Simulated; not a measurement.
Level of theory: DFT PBE, scalar-relativistic, plane waves, PAW. Cutoff 420 eV, Γ-centred 6×6×6 mesh (8-atom cell), Gaussian smearing of 0.02 eV, no spin polarisation.

Formation energies are uncorrected and refer to the elements' standard structures at the same level.

**Question.** Find a candidate tetragonal semiconductor made of Al, In and Sb, with a gap near 0.8 eV, a formation energy near −0.16 eV/atom and about 32 Å³ per atom, in a cell of 8 atoms. Its symmetry should be I-42m (No. 121).

**Answer.** Al3InSb4, space group I-42m (No. 121). Al on a site of symmetry -42m has 4 Sb at 2.69 Å; Al on a site of symmetry -4 is surrounded by 4 Sb at 2.71 Å; In is surrounded by 4 Sb at 2.85 Å; around Sb lie 3 Al at 2.69–2.71 Å and 1 In at 2.85 Å.

```
CELL_PARAMETERS angstrom
-3.16110 3.16110 6.31680
3.16110 -3.16110 6.31680
3.16110 3.16110 -6.31680
ATOMIC_POSITIONS crystal
Al 0.50000 0.50000 0.00000
Al 0.25000 0.75000 0.50000
Al 0.75000 0.25000 0.50000
In 0.00000 0.00000 0.00000
Sb 0.86843 0.86843 0.47805
Sb 0.39038 0.39038 0.52195
Sb 0.13157 0.60962 0.00000
Sb 0.60962 0.13157 0.00000
```

- Volume per atom: 31.56 Å³
- Density: 4.49 g/cm³
- Energy over the elements: −0.158 eV/atom
- Gap on the 6×6×6 mesh of the 8-atom cell: 0.79 eV

The structure comes from a generated guess, relaxed at this level; another structure or a mixture of phases may lie lower. The answer needn't be unique; the calculation gave this one.

Spin–orbit coupling, which can matter for Sb, is left out. Kohn–Sham gaps at this level usually fall short of measured ones. The missing spin–orbit coupling can work the other way here. A later test with randomly moved atoms came back to the same energy, though modes that don't fit the test's cell weren't probed.

Wall time of the runs with 8 atoms in the input, where recorded: PBE single point, 4.5 s; PBE cell relaxation (2 runs), 39 to 59 s each. They ran on one thread of AMD EPYC 9R45 (Zen 5). Launch command: `dft run input.yaml --threads 1 --pin off --max-ram 2560MiB --backend cpu --events-out ev --progress --plain --runs-dir out`. Each time covers all that its run computed. The hosts were shared, so the times are rough. The program was a development build.
